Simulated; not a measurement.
Ionic part of the dielectric constant of LiF, mode by mode

Method: DFT PBE, scalar-relativistic, plane waves, PAW. Settings: 420 eV plane-wave cutoff, Γ-centred 4×4×4 mesh, fixed occupations. No spin polarisation. Phonons by linear response, acoustic sum rule imposed.

Space group Pa-3 (No. 205), cubic, a = 5.395 Å. Li is surrounded by 1 F at 1.82 Å and 3 F at 1.95 Å; F has 1 Li at 1.82 Å and 3 Li at 1.95 Å.

The structure comes from a generated guess, relaxed at this level; another structure or a mixture of phases may lie lower.

The primitive cell has V = 157.01 Å³ and ε∞,yy = 1.941. Each polar mode adds Δε = (4.92064×10⁷/V)·S/ν² along y, with S its oscillator strength in e²/amu, ν in cm⁻¹ and V in Å³.

Question: From these modes, find each Δε and ε0,yy.
| ν (cm⁻¹) | S_yy (e²/amu) |
| --- | --- |
| 157.83 | 0.00104 |
| 287.71 | 0.1156 |
| 314.59 | 0.9048 |
| 415.02 | 0.4774 |
| 515.32 | 0.121 |

Answer:
| ν (cm⁻¹) | Δε |
| --- | --- |
| 157.83 | 0.01 |
| 287.71 | 0.44 |
| 314.59 | 2.87 |
| 415.02 | 0.87 |
| 515.32 | 0.14 |

The sum is 4.33, so ε0,yy = 6.27; the run's tensor has 6.27.

Question: Where do the longitudinal modes lie for a wave vector along y?

Answer: At 157.97, 290.41, 376.87, 497.98, 637.73 cm⁻¹. The Lyddane–Sachs–Teller product Π(ν_LO/ν_TO)² = 3.23 agrees with ε0/ε∞ = 3.23.

Timing: the PBE phonon run behind this needed 1.9 min of wall time on one thread of Intel Xeon Platinum 8488C (Sapphire Rapids), with a peak memory of 1.4 GiB. Command: `dft run input.yaml --threads 1 --pin off --max-ram 2560MiB --backend cpu --events-out ev --progress --plain --runs-dir out`. The host was shared, and the program was a development build.
